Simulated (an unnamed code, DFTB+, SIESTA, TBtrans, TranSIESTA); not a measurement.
# Transport through Pt chain with one S atom in line

Which level of theory is enough for the transmission of Pt chain with one S atom in line? The current runs along the third cell vector; the first and last atoms are layers of the leads.

Calculated with SIESTA 5.4.2, TranSIESTA 5.4.2, TBtrans 5.4.2, the unnamed code and DFTB+ 25.1; PBE, numerical atomic orbitals (DZP), PseudoDojo norm-conserving files converted to PSML; other levels are named step by step, in the first sound run; inputs show where later runs differ.

## Step 1: Set-up

The cell holds 13 atoms: 12 Pt and 1 S. Its edges and angles: a = 9.000 Å, b = 9.000 Å, c = 30.746 Å, α = 90.0°, β = 90.0°, γ = 90.0°. Regions: left electrode layer, 4 atoms (4 Pt); scattering region, 5 atoms (4 Pt and 1 S); right electrode layer, 4 atoms (4 Pt). Vacuum lies along a and b. The structure's axis is c.

As a file:

```xyz
13
Lattice="9.0000 0.0000 0.0000 0.0000 9.0000 0.0000 0.0000 0.0000 30.7460" Properties=species:S:1:pos:R:3
Pt    4.5000    4.5000    1.2000
Pt    4.5000    4.5000    3.6000
Pt    4.5000    4.5000    6.0000
Pt    4.5000    4.5000    8.4000
Pt    4.5000    4.5000   10.8000
Pt    4.5000    4.5000   13.2000
S     4.5000    4.5000   15.3730
Pt    4.5000    4.5000   17.5460
Pt    4.5000    4.5000   19.9460
Pt    4.5000    4.5000   22.3460
Pt    4.5000    4.5000   24.7460
Pt    4.5000    4.5000   27.1460
Pt    4.5000    4.5000   29.5460
```

## Step 2: The electrode

The half-infinite leads enter through self-energies, which come from the Hamiltonian of one bulk principal layer. This run also gives the lead's Fermi level, to which the junction is matched.

Contents of ELEC.fdf:

```
SystemLabel ELEC
NumberOfAtoms 4
NumberOfSpecies 2
%block ChemicalSpeciesLabel
  1 78 Pt
  2 16 S
%endblock ChemicalSpeciesLabel
LatticeConstant 1.0 Ang
%block LatticeVectors
  9.000000 0.000000 0.000000
  0.000000 9.000000 0.000000
  0.000000 0.000000 9.600000
%endblock LatticeVectors
AtomicCoordinatesFormat Ang
%block AtomicCoordinatesAndAtomicSpecies
  4.500000 4.500000 1.200000 1
  4.500000 4.500000 3.600000 1
  4.500000 4.500000 6.000000 1
  4.500000 4.500000 8.400000 1
%endblock AtomicCoordinatesAndAtomicSpecies
XC.Functional GGA
XC.Authors PBE
PAO.BasisSize DZP
PAO.EnergyShift 0.01 Ry
PAO.SplitNorm 0.15
Mesh.Cutoff 300 Ry
ElectronicTemperature 300 K
Spin non-polarized
MaxSCFIterations 200
SCF.MustConverge true
SCF.DM.Tolerance 0.0001
SCF.H.Tolerance 0.001 eV
SCF.Mixer.Method Pulay
SCF.Mixer.Weight 0.1
SCF.Mixer.History 10
WriteMullikenPop 1
%block kgrid.MonkhorstPack
  1 0 0 0.0
  0 1 0 0.0
  0 0 32 0.0
%endblock kgrid.MonkhorstPack
Diag.ParallelOverK true
TS.HS.Save true
```

Started as:

```console
$ OMP_NUM_THREADS=1 siesta ELEC.fdf > dzp.lead.out
```

What it wrote:

```text
[set-up: chosen lines alone; mixer, timer, moment and ruler lines and repeats of a warning are left out throughout]
                           *  WELCOME TO SIESTA  *
reinit: Reading from file ELEC.fdf
reinit: System Label: ELEC
Semicore shell(s) with  8 electrons included in the valence for Pt
%block PAO.Basis                 # Define Basis set
# WARNING: This information might be incomplete!
Pt                    5                    # Species label, number of l-shells
 n=5   0   1                         # n, l, Nzeta
   2.496
   1.000
 n=6   0   2                         # n, l, Nzeta
   6.393      4.658
   1.000      1.000
 n=5   1   1                         # n, l, Nzeta
   2.949
   1.000
 n=6   1   1                         # n, l, Nzeta
   6.393
   1.000
 n=5   2   2                         # n, l, Nzeta
   4.859      3.270
   1.000      1.000
S                     2                    # Species label, number of l-shells
 n=3   0   2                         # n, l, Nzeta
   4.449      3.085
   1.000      1.000
 n=3   1   2 P   1                   # n, l, Nzeta, Polarization, NzetaPol
   5.501      3.851
   1.000      1.000
%endblock PAO.Basis
siesta: System type = chain
initatomlists: Number of atoms, orbitals, and projectors:      4    76   128
redata: Spin configuration                          = none
redata: Mesh Cutoff                                 =   300.0000 Ry
redata: Max. number of SCF Iter                     =      200
Total number of electrons:    72.000000
siesta: k-grid: Number of k-points = 17
Attempting to read DM from file... Failed...
InitMesh: MESH = 96 x 96 x 108 = 995328
InitMesh: Mesh cutoff (required, used) =   300.000   314.456 Ry
[...]
iscf     Eharris(eV)        E_KS(eV)     FreeEng(eV)     dDmax    Ef(eV) dHmax(eV)
   scf:    1   -14132.247968   -14176.090556   -14176.102929  1.696860 -1.582071 17.333675
   scf:    2   -14193.560451   -14185.300978   -14185.312888  0.422734 -2.484288 12.521782
   scf:    3   -14199.364283   -14195.280868   -14195.293603  0.929639 -5.031446  0.633739
   scf:    4   -14194.998696   -14195.196903   -14195.210641  0.116628 -5.409321  1.305897
   scf:    5   -14195.354836   -14195.307029   -14195.320010  0.074716 -5.147998  0.053929
   scf:    6   -14195.301653   -14195.304767   -14195.317680  0.009261 -5.177463  0.193470
   scf:    7   -14195.307313   -14195.307150   -14195.320187  0.016472 -5.125247  0.034406
   scf:    8   -14195.307247   -14195.307204   -14195.320242  0.001101 -5.128727  0.017205
   scf:    9   -14195.307236   -14195.307226   -14195.320260  0.001209 -5.132867  0.000235
mix: Pulay -- inversion failed, > SVD [rank/size] 4 / 8
   scf:   10   -14195.307226   -14195.307226   -14195.320260  0.000014 -5.132911  0.000025
SCF Convergence by DM+H criterion
max |DM_out - DM_in|         :     0.0000143346
max |H_out - H_in|      (eV) :     0.0000253492
SCF cycle converged after 10 iterations
[...]
siesta: E_KS(eV) =           -14195.3072
[...]
Max    0.000000    constrained
[...]
siesta: Final energy (eV):
siesta:  Band Struct. =   -2453.604374
siesta:       Kinetic =    4072.750050
siesta:       Hartree =   10333.466874
siesta:         Edftu =       0.000000
siesta:       Eso     =       0.000000
siesta:    Ext. field =       0.000000
siesta:         Exch. =   -2427.946406
siesta:         Corr. =    -151.180756
siesta:     Bulk bias =       0.000000
siesta:   Exch.-corr. =   -2579.127161
siesta:  Ion-electron =  -25349.972919
siesta:       Ion-ion =    -672.424069
siesta:       Ekinion =       0.000000
siesta: D3 dispersion =       0.000000
siesta:         Total =  -14195.307226
siesta:         Fermi =      -5.132911
[...]
WARNING: BASIS_ENTHALPY and BASIS_HARRIS_ENTHALPY files are deprecated. They will be removed in future releases.
[...]
Mulliken Atomic Populations:
Atom #   charge [q] valence [e]  Species
     1    -0.000000   18.000000  Pt
     2    -0.000000   18.000000  Pt
     3     0.000000   18.000000  Pt
     4     0.000000   18.000000  Pt
--------------------
 Total     0.000000
[...]
InitMesh               1       0.031       0.031     0.23
[...]
Job completed
Job completed
```

Run time: 14 s. Hardware: 1 MPI rank of Intel Xeon Platinum 8375C at 2.90GHz (Ice Lake), shared host; peak memory 0.3 GiB.

This step gave:

- free energy: -14195.3203 eV
- Fermi energy: -5.133 eV
- orbitals: 76
- largest coupling past the next principal layer: 0 eV

SIESTA lists orbital radii in bohr. The longest on the lead's atoms, 6.39 bohr, is 3.38 Å, so two such orbitals overlap up to 6.77 Å; the nearest atoms of layers two apart are 12.00 Å apart. The projectors of the pseudopotentials let the Hamiltonian reach a little farther than the overlap.

A principal layer may touch only the next one. The stored Hamiltonian has no element past the next layer.

## Step 3: The junction at zero bias, case PBE, DZP

This step: PBE, numerical atomic orbitals (DZP), PseudoDojo norm-conserving files converted to PSML; open system by non-equilibrium Green functions (TranSIESTA 5.4.2).

The scattering region is made self-consistent with the leads attached; the density comes from a contour in the complex plane, and the charge is free to flow in or out.

Contents of DEV.fdf:

```
SystemLabel DEV
NumberOfAtoms 13
NumberOfSpecies 2
%block ChemicalSpeciesLabel
  1 78 Pt
  2 16 S
%endblock ChemicalSpeciesLabel
LatticeConstant 1.0 Ang
%block LatticeVectors
  9.000000 0.000000 0.000000
  0.000000 9.000000 0.000000
  0.000000 0.000000 30.746000
%endblock LatticeVectors
AtomicCoordinatesFormat Ang
%block AtomicCoordinatesAndAtomicSpecies
  4.500000 4.500000 1.200000 1
  4.500000 4.500000 3.600000 1
  4.500000 4.500000 6.000000 1
  4.500000 4.500000 8.400000 1
  4.500000 4.500000 10.800000 1
  4.500000 4.500000 13.200000 1
  4.500000 4.500000 15.373000 2
  4.500000 4.500000 17.546000 1
  4.500000 4.500000 19.946000 1
  4.500000 4.500000 22.346000 1
  4.500000 4.500000 24.746000 1
  4.500000 4.500000 27.146000 1
  4.500000 4.500000 29.546000 1
%endblock AtomicCoordinatesAndAtomicSpecies
XC.Functional GGA
XC.Authors PBE
PAO.BasisSize DZP
PAO.EnergyShift 0.01 Ry
PAO.SplitNorm 0.15
Mesh.Cutoff 300 Ry
ElectronicTemperature 300 K
Spin non-polarized
MaxSCFIterations 200
SCF.MustConverge true
SCF.DM.Tolerance 0.002
SCF.H.Tolerance 0.03 eV
TS.SCF.DM.Tolerance 0.0001
TS.SCF.H.Tolerance 2.205e-04 Ry
SCF.Mixer.Method Pulay
SCF.Mixer.Weight 0.1
SCF.Mixer.History 10
WriteMullikenPop 1
%block kgrid.MonkhorstPack
  1 0 0 0.0
  0 1 0 0.0
  0 0 5 0.0
%endblock kgrid.MonkhorstPack
%block TS.Elecs
  Left
  Right
%endblock TS.Elecs
%block TS.Elec.Left
  HS ELEC.TSHS
  chemical-potential Left
  semi-inf-direction -A3
  electrode-position 1
  bulk true
  Eta 0.0001 eV
  Out-of-core true
  tbt.Out-of-core false
%endblock TS.Elec.Left
%block TS.Elec.Right
  HS ELEC.TSHS
  chemical-potential Right
  semi-inf-direction +A3
  electrode-position end -1
  bulk true
  Eta 0.0001 eV
  Out-of-core true
  tbt.Out-of-core false
%endblock TS.Elec.Right
%block TS.ChemPots
  Left
  Right
%endblock TS.ChemPots
%block TS.ChemPot.Left
  mu V/2
  contour.eq
    begin
      C-Left
      T-Left
    end
%endblock TS.ChemPot.Left
%block TS.Contour.C-Left
  part circle
  from -120.0 eV + V/2 to -10 kT + V/2
  points 40
  method g-legendre
%endblock TS.Contour.C-Left
%block TS.Contour.T-Left
  part tail
  from prev to inf
  points 10
  method g-fermi
%endblock TS.Contour.T-Left
%block TS.ChemPot.Right
  mu -V/2
  contour.eq
    begin
      C-Right
      T-Right
    end
%endblock TS.ChemPot.Right
%block TS.Contour.C-Right
  part circle
  from -120.0 eV - V/2 to -10 kT - V/2
  points 40
  method g-legendre
%endblock TS.Contour.C-Right
%block TS.Contour.T-Right
  part tail
  from prev to inf
  points 10
  method g-fermi
%endblock TS.Contour.T-Right
TS.Elecs.Neglect.Principal true
TS.Contours.Eq.Pole 2.5 eV
%block TS.Contours.nEq
  neq
%endblock TS.Contours.nEq
%block TS.Contour.nEq.neq
  part line
  from -|V|/2 - 5 kT to |V|/2 + 5 kT
  delta 0.02 eV
  method mid-rule
%endblock TS.Contour.nEq.neq
Diag.ParallelOverK true
SaveElectrostaticPotential true
DM.UseSaveDM true
SolutionMethod transiesta
TS.Voltage 0 eV
TS.SCF.dQ.Converge false
TS.Contours.nEq.Eta 0.005 eV
```

Started as:

```console
$ OMP_NUM_THREADS=1 siesta DEV.fdf > dzp.scf0.out
```

What it wrote:

```text
[set-up: chosen lines alone; mixer, timer, moment and ruler lines and repeats of a warning are left out throughout]
                           *  WELCOME TO SIESTA  *
reinit: Reading from file DEV.fdf
reinit: System Label: DEV
Semicore shell(s) with  8 electrons included in the valence for Pt
# WARNING: This information might be incomplete!
siesta: System type = chain
initatomlists: Number of atoms, orbitals, and projectors:     13   241   402
redata: Spin configuration                          = none
redata: Mesh Cutoff                                 =   300.0000 Ry
redata: Max. number of SCF Iter                     =      200
Total number of electrons:   222.000000
siesta: k-grid: Number of k-points = 3
ts: Voltage                                         =    0.0000 Volts
ts: Electronic temperature                          =  300.000000 K
ts: Solution method                                 =    BTD
ts:           >> Electrodes <<
ts: >> Left
ts:   Semi-infinite direction for electrode         = negative wrt. E3
ts:   Chemical shift                                =    0.000000 eV
ts:   Electronic temperature                        =  300.000000 K
ts:   Bulk H, S in electrode region                 =    T
ts: >> Right
ts:   Semi-infinite direction for electrode         = positive wrt. E3
ts:   Chemical shift                                =    0.000000 eV
ts:   Electronic temperature                        =  300.000000 K
ts:   Bulk H, S in electrode region                 =    T
ts:            >> Residual contour <<
ts:    Number of poles                              =   16
ts:          >> Equilibrium contour <<
 Left principal cell is perfect!
 Right principal cell is perfect!
Attempting to read DM, EDM from TSDE file... Failed...
Attempting to read DM from file... Failed...
transiesta: Initialization run using siesta
InitMesh: MESH = 96 x 96 x 324 = 2985984
InitMesh: Mesh cutoff (required, used) =   300.000   306.913 Ry
[...]
iscf     Eharris(eV)        E_KS(eV)     FreeEng(eV)     dDmax    Ef(eV) dHmax(eV)
   scf:    1   -42651.740273   -42814.782905   -42814.848563  1.969378 -1.682779 20.124029
   scf:    2   -42514.284620   -42747.360677   -42747.527410  1.116388 -1.915729 73.446452
   scf:    3   -42858.683081   -42810.015798   -42810.099528  0.352978 -2.169547 50.973234
   scf:    4   -41978.682936   -42493.573009   -42493.653197  2.127797 -2.503960123.728185
   scf:    5   -42924.122937   -42778.152494   -42778.319651  1.297515 -4.714081 46.949972
   scf:    6   -42724.831056   -42758.174581   -42758.366679  0.478766 -4.606624 63.704592
   scf:    7   -42906.643490   -42881.150664   -42881.201048  0.786858 -4.856503 13.066863
   scf:    8   -42865.922730   -42876.138380   -42876.219537  0.171047 -5.107159 18.892734
   scf:    9   -42888.550699   -42885.647093   -42885.711662  0.124788 -5.190749  4.501986
   scf:   10   -42882.798122   -42884.452074   -42884.519980  0.057802 -5.189013  7.710807
   scf:   11   -42879.714802   -42882.336820   -42882.407669  0.057952 -5.181796 10.748055
   scf:   12   -42885.031871   -42885.348997   -42885.413012  0.126052 -5.150792  4.391926
   scf:   13   -42886.369318   -42886.052114   -42886.115467  0.046909 -5.171368  2.900780
   scf:   14   -42884.901533   -42885.589184   -42885.655511  0.038607 -5.174901  5.161075
   scf:   15   -42886.469023   -42886.222321   -42886.287749  0.045729 -5.198918  1.423908
   scf:   16   -42886.299405   -42886.268808   -42886.333817  0.008749 -5.190540  0.780934
   scf:   17   -42886.278701   -42886.281975   -42886.346510  0.015756 -5.195272  0.194872
   scf:   18   -42886.285159   -42886.283755   -42886.348193  0.005992 -5.199998  0.138822
   scf:   19   -42886.284917   -42886.285004   -42886.349446  0.002602 -5.200263  0.072657
   scf:   20   -42886.285143   -42886.285126   -42886.349562  0.001454 -5.202496  0.012830
SCF Convergence by DM+H criterion
max |DM_out - DM_in|         :     0.0014543473
max |H_out - H_in|      (eV) :     0.0128295468
SCF cycle converged after 20 iterations
[...]
*  WELCOME TO TRANSIESTA  *
[...]
transiesta: Charge distribution, target =    222.00000
Total charge                  [Q]  :    222.00000
Device                        [D]  :     77.27724
Left                          [E1] :    71.24736
Left                 / device [C1] :     0.73732
Right                         [E2] :    71.24743
Right                / device [C2] :     0.73729
Other                         [O]  :      0.75337
Excess charge                [dQ]  :  5.96856E-13
ts-q:         D        E1        C1        E2        C2         dQ
ts-q:    77.291    71.247     0.746    71.247     0.746  0.311E-01
[...]
iscf     Eharris(eV)        E_KS(eV)     FreeEng(eV)     dDmax    Ef(eV) dHmax(eV)
ts-scf:    1   -52759.358785   -52757.974857   -52757.974857  0.031777 -5.202496  0.291632
ts-q:    77.238    71.247     0.742    71.247     0.742 -0.295E-01
ts-scf:    2   -52756.195616   -52757.095383   -52757.095383  0.019296 -5.202496  0.496945
ts-q:    77.310    71.247     0.741    71.247     0.741  0.395E-01
ts-scf:    3   -52757.862014   -52757.485738   -52757.485738  0.016017 -5.202496  0.305201
ts-q:    77.285    71.247     0.740    71.247     0.739  0.116E-01
ts-scf:    4   -52756.917607   -52757.202923   -52757.202923  0.003610 -5.202496  0.123320
ts-q:    77.289    71.247     0.739    71.247     0.738  0.137E-01
ts-scf:    5   -52757.069209   -52757.136471   -52757.136471  0.003789 -5.202496  0.109325
ts-q:    77.282    71.247     0.737    71.247     0.737  0.407E-02
ts-scf:    6   -52756.733888   -52756.935529   -52756.935529  0.002107 -5.202496  0.013968
ts-q:    77.282    71.247     0.737    71.247     0.737  0.417E-02
ts-scf:    7   -52756.908790   -52756.922159   -52756.922159  0.000828 -5.202496  0.011078
ts-q:    77.282    71.247     0.737    71.247     0.737  0.359E-02
ts-scf:    8   -52756.880272   -52756.901231   -52756.901231  0.000765 -5.202496  0.003562
ts-q:    77.282    71.247     0.737    71.247     0.737  0.383E-02
ts-scf:    9   -52756.908639   -52756.904930   -52756.904930  0.000468 -5.202496  0.001235
ts-q:    77.282    71.247     0.737    71.247     0.737  0.335E-02
ts-scf:   10   -52756.901914   -52756.903433   -52756.903433  0.000238 -5.202496  0.002030
ts-q:    77.282    71.247     0.737    71.247     0.737  0.390E-02
ts-scf:   11   -52756.927499   -52756.915454   -52756.915454  0.000148 -5.202496  0.002195
ts-q:    77.282    71.247     0.737    71.247     0.737  0.359E-02
ts-scf:   12   -52756.905769   -52756.910619   -52756.910619  0.000080 -5.202496  0.000061
SCF Convergence by DM+H criterion
max |DM_out - DM_in|         :     0.0000801940
max |H_out - H_in|      (eV) :     0.0000609672
     Q(TS) - Q(dev)          :     0.0035866023
SCF cycle converged after 12 iterations
[...]
siesta: E_KS(eV) =           -42886.6113
[...]
Max    0.829419    constrained
[...]
Max    0.829419    constrained
[...]
transiesta: Charge distribution, target =    222.00000
Total charge                  [Q]  :    222.00359
Device                        [D]  :     77.28191
Left                          [E1] :    71.24736
Left                 / device [C1] :     0.73682
Right                         [E2] :    71.24743
Right                / device [C2] :     0.73670
Other                         [O]  :      0.75337
Excess charge                [dQ]  :  3.58660E-03
[...]
siesta: Final energy (eV):
siesta:  Band Struct. =   -7444.437731
siesta:       Kinetic =   12323.876113
siesta:       Hartree =   31239.814553
siesta:         Edftu =       0.000000
siesta:       Eso     =       0.000000
siesta:    Ext. field =       0.000000
siesta:         Exch. =   -7362.529731
siesta:         Corr. =    -461.311843
siesta:     Bulk bias =       0.000000
siesta:   Exch.-corr. =   -7823.841574
siesta:  Ion-electron =  -76635.307370
siesta:       Ion-ion =   -1991.153025
siesta:       Ekinion =       0.000000
siesta: D3 dispersion =       0.000000
siesta:         Total =  -42886.611303
ts:         E-dN  =       0.000000
ts:     Band Stru =   -2537.449483
ts:       Kinetic =    4183.826293
ts:      Ion-elec =  -78365.556866
ts:         Total =  -52756.910619
siesta:         Fermi =      -5.202496
siesta: Atomic forces (eV/Ang):
siesta:      1    0.000000   -0.000000    0.092662
siesta:      2   -0.000000    0.000000    0.064066
siesta:      3    0.000000   -0.000000    0.058968
siesta:      4   -0.000000    0.000000   -0.008781
siesta:      5   -0.000000    0.000000   -0.424138
siesta:      6    0.000000    0.000000    0.829404
siesta:      7    0.000000    0.000000    0.000016
siesta:      8   -0.000000    0.000000   -0.829419
siesta:      9    0.000000    0.000000    0.423448
siesta:     10    0.000000    0.000000    0.008391
siesta:     11    0.000000    0.000000   -0.057732
siesta:     12    0.000000    0.000000   -0.063391
siesta:     13   -0.000000   -0.000000   -0.093491
siesta: ----------------------------------------
siesta:    Tot    0.000000    0.000000    0.000005
[...]
WARNING: BASIS_ENTHALPY and BASIS_HARRIS_ENTHALPY files are deprecated. They will be removed in future releases.
[...]
Mulliken Atomic Populations:
Atom #   charge [q] valence [e]  Species
     1    -0.001476   18.001476  Pt
     2     0.000730   17.999270  Pt
     3     0.002619   17.997381  Pt
     4     0.005675   17.994325  Pt
     5    -0.036872   18.036872  Pt
     6    -0.001933   18.001933  Pt
     7     0.058822    5.941178  S
     8    -0.001922   18.001922  Pt
     9    -0.036767   18.036767  Pt
    10     0.005536   17.994464  Pt
    11     0.002539   17.997461  Pt
    12     0.000838   17.999162  Pt
    13    -0.001376   18.001376  Pt
--------------------
 Total    -0.003587
[...]
dhscf: Vacuum level (max, mean) =    0.200796    0.161112 eV
[...]
InitMesh               1       0.040       0.040     0.05
[...]
Job completed
Job completed
```

Wall time 82 s (1 MPI rank); peak memory 0.57 GiB.

Numbers from this step:

- orbitals: 241
- excess charge of the open region: 0.00359 e

The open region is not held to a fixed charge; it ends 0.0036 electron over neutrality, which is small.

(Part 1 of 4 ends here.)

[Logs are printed without paths, hosts, clocks, repeated set-up lines and the standing remarks that a program may print on its own settings, such as how far it seeks lower states.]

[Hosts, paths, dates, database ids (printed as entryN), source tags and the programs' standing remarks are cut or masked in the printed files.]

[The hand estimate by Mott's formula is printed only where it lies within 25 % of the full integral.]
